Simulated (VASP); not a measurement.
The system is Mn3B4.

```
Mn B
1.0
     0.00000    3.41078    3.41078
     3.41078    0.00000    3.41078
     3.41078    3.41078    0.00000
Mn B
3 4
Direct
  0.00000 0.00000 0.00000
  0.25000 0.25000 0.25000
  0.75000 0.75000 0.75000
  0.42698 0.71907 0.42698
  0.42698 0.42698 0.42698
  0.71907 0.42698 0.42698
  0.42698 0.42698 0.71907
```

The cell was built by a generator and needn't be a form met in nature.

```yaml
Program: VASP 6.6.1
Task: relaxation of cell and atoms
Functional: PBE
Potentials_or_basis: VASP PAW PBE potentials, release 64 (Mn_pv, B)
Cutoff: 520 eV
k_mesh: 4 × 4 × 4
Occupations: gaussian, width 0.15 eV
Spin: collinear spin, ferromagnetic start
Starting_moments: "[4.0, 4.0, 4.0, 0.0, 0.0, 0.0, 0.0] μB"
```

At the start: pressure 20.7 GPa; volume 11.34 Å³/atom.

Task: How do energy, volume and symmetry change on relaxing?

Result: Over 11 steps the energy falls by 723.8 meV/atom and the volume is 10.32 Å³/atom (-9.0 %); space group F-43m (No. 216, to 0.05 Å); moment 2.43 μB per cell.

Step by step:
| step | energy change (eV) | largest force (eV/Å) | pressure (GPa) | volume (Å³) |
| --- | --- | --- | --- | --- |
| 1 | 0.0000 | 18.3576 | 20.72 | 79.36 |
| 2 | 32.4322 | 32.9033 | 70.28 | 97.42 |
| 3 | 101.4088 | 14.6391 | 28.84 | 84.46 |
| 4 | -4.1487 | 0.1556 | -14.91 | 82.29 |
| 5 | -4.5382 | 0.2088 | -14.41 | 82.23 |
| 6 | -4.5421 | 0.6803 | -13.53 | 82.03 |
| 7 | -4.5450 | 0.4108 | -13.92 | 82.14 |
| 8 | -5.0568 | 0.4886 | -1.37 | 72.68 |
| 9 | -5.0570 | 0.5157 | -1.29 | 72.55 |
| 10 | -5.0453 | 0.8202 | 1.30 | 71.71 |
| 11 | -5.0668 | 0.0088 | 0.06 | 72.21 |

Final structure:
```xyz
7
Lattice="0.0000 3.3051 3.3051 3.3051 0.0000 3.3051 3.3051 3.3051 0.0000" Properties=species:S:1:pos:R:3 pbc="T T T"
Mn    0.0000    0.0000    0.0000
Mn    1.6526    1.6526    1.6526
Mn    4.9577    4.9577    4.9577
B     3.9046    2.7056    3.9046
B     2.7056    2.7056    2.7056
B     2.7056    3.9046    3.9046
B     3.9046    3.9046    2.7056
```

Caveat: the k mesh is coarse (spacing up to 0.40 Å⁻¹), so the values aren't converged.

The PBE cell relaxation behind this (7 atoms in its input) needed 3.2 min (wall time) on 4 MPI ranks of Intel Xeon Platinum 8488C (Sapphire Rapids). Command: `mpirun -np 4 vasp_std > vasp.out`. The host was shared with other jobs.
